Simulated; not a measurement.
An input:

```yaml
crystal:
  lattice:
    - [2.8118536812, 0.0, 0.0]
    - [-1.4059268406, 2.4351367196, 0.0]
    - [0.0, 0.0, 9.9829310417]
  atoms:
    - { symbol: W, position: [1.0, 0.0, 0.0] }
    - { symbol: W, position: [1.0, 0.0, 0.5] }
    - { symbol: W, position: [0.3333333333, 0.6666666667, 0.25] }
    - { symbol: W, position: [0.6666666667, 0.3333333333, 0.75] }
hamiltonian:
  xc: blyp
  pseudopotentials:
    kind: paw
    paw:
      W: "pseudopotentials/W.paw"
basis:
  ecutwfc: 420
  fft_grid_basis: typed
kpoints:
  mp_grid: { grid: [14, 14, 4], shift: [0, 0, 0] }
magnetization:
  spin_polarized: false
scf:
  occupations: { method: fermi_dirac, width: 0.1 }
  lower_state_search: "off"
output:
  stress: true
```

Terminal output

```
Engine: dft, aarch64-unknown-linux-gnu
Pseudopotentials: kind: paw
Pseudopotential: W, paw, valence charge 14, recommended cutoff 420 eV (normal) 
Functional definition: BLYP
  parameter beta = 0.0042
  parameter a = 0.04918
  parameter b = 0.132
  parameter c = 0.2533
  parameter d = 0.349
  exchange = b88_x(beta = beta)
  correlation = lyp_c(a = a, b = b, c = c, d = d)
Crystal: 4 atoms, lattice volume = 68.356 Å³
Basis set: ecut = 420 eV, 1353 PW (Γ), exchange–correlation on 40×40×144 points (8 copies of the dense FFT grid, shifted against one another)
Bands: 34, of which v1, the nominal top of the filled ones, is band 28 counted from 1 (27 counted from 0)
Symmetry: 24 space group operations
Space group: P63/mmc (ITA 194), of the structure as read, at distance tolerance 4.1e-5 Å
k-points: 72 of 784
Non-local potential: W, projectors of the file, l = 0: 3, l = 1: 2, l = 2: 2, l = 3: 1
PAW form: soft (Blöchl's): semilocal exchange-correlation on the pseudo side does not see the compensation charge
PAW frozen core: W, regenerated for the run's functional, and the local potential with it (the file was generated under x = pbe(κ = 0.804, μ = 0.2195149727645171), c = pbe(β = 0.06672455060314922))
PAW one-centre angular grid: W, 590 points (default); XC on 64 Gauss nodes
Initial density: superposition of atomic densities (neutral atoms: chi_scale 0, normalization atom), corrected by the library's trained network
Initial wavefunctions: pseudopotential atomic-orbital guess
Functional: x = b88, c = lyp
SCF iter   1: F=—  HF=-41634.041546 eV  |F-HF|=—  |Δ(HF+E_count)|=         —  Δρ=1.31e-2  dr2=1.32e-1  ethr=1.77e-3  ⟨swp⟩=4.7  Hψ=9414  notcnv=0
SCF iter   2: F=—  HF=-41634.015193 eV  |F-HF|=—  |Δ(HF+E_count)|=   2.64e-2  Δρ=7.99e-3  dr2=4.79e-2  ethr=2.35e-4  ⟨swp⟩=1.0  Hψ=3024  notcnv=0
SCF iter   3: F=—  HF=-41634.002314 eV  |F-HF|=—  |Δ(HF+E_count)|=   1.29e-2  Δρ=1.14e-3  dr2=7.10e-4  ethr=8.56e-5  ⟨swp⟩=2.0  Hψ=3682  notcnv=0
SCF iter   4: F=—  HF=-41634.002395 eV  |F-HF|=—  |Δ(HF+E_count)|=   8.12e-5  Δρ=2.41e-4  dr2=3.07e-5  ethr=1.27e-6  ⟨swp⟩=2.5  Hψ=4457  notcnv=0
SCF iter   5: F=—  HF=-41634.002405 eV  |F-HF|=—  |Δ(HF+E_count)|=   1.04e-5  Δρ=5.98e-5  dr2=1.87e-6  ethr=5.48e-8  ⟨swp⟩=2.0  Hψ=3318  notcnv=0
SCF iter   6: F=-41634.002407 eV  HF=-41634.002407 eV  |F-HF|=2.96e-8  |Δ(HF+E_count)|=   1.04e-6  Δρ=9.56e-6  dr2=3.95e-8  ethr=1.79e-10  ⟨swp⟩=3.1  Hψ=9859  notcnv=0
SCF 1 converged in 6 iterations: F = -41634.002407 eV  dr2 = 3.95e-8
SCF converged after 6 iterations
Free energy (F): -41634.002407 eV
Harris-Foulkes:  -41634.002407 eV  (|F-HF|=2.96e-8)
Internal energy: -41633.866486 eV  (E = F + TS)
E sigma→0 (E₀):  -41633.934446 eV
Entropy (-TS):   -0.135921 eV (-33.980 meV/atom)
Fermi energy:    20.933880 eV
--- Per-component energies (eV) ---
  E_band       = -392.946946
  E_kinetic    = 1793.834561
  E_local      = -2635.056932  (includes V_loc(G=0)·N_el)
  E_nonlocal   = 3.721954
  E_hartree    = 936.570591
  E_xc         = -1048.631817
  E_vxc        = -930.668434  (∫ρ·V_xc dr)
  E_paw        = -34362.292931  (= ΣΔE_a)
  E_vpaw       = -497.924323  (= ΣTr[D̂ρ^β])
  E_aug_tail   = -0.000221  (compensation charges beyond the density's cutoff)
  E_ewald      = -6322.771717
  E_core_change = 0.760027  (= ΣΔE_core)
  E_smearing   = -0.135921  (= −TS)
  E_closure    = 0.000000  (closes the sum)
  Σ components = -41634.002407   (vs F -41634.002407, Δ=0.00e0)
--- Stress (GPa, compression-positive) ---
        0.013625       0.000000       0.000000
       -0.000000       0.013625      -0.000000
        0.000000      -0.000000      -0.256151
  P = ⅓ Tr σ = -0.0763 GPa (-0.763 kbar)
```

Timing: the BLYP equation of state behind this (4 atoms in its input) took 4 s of wall time on 2 threads (processor not recorded). The program was a development build.
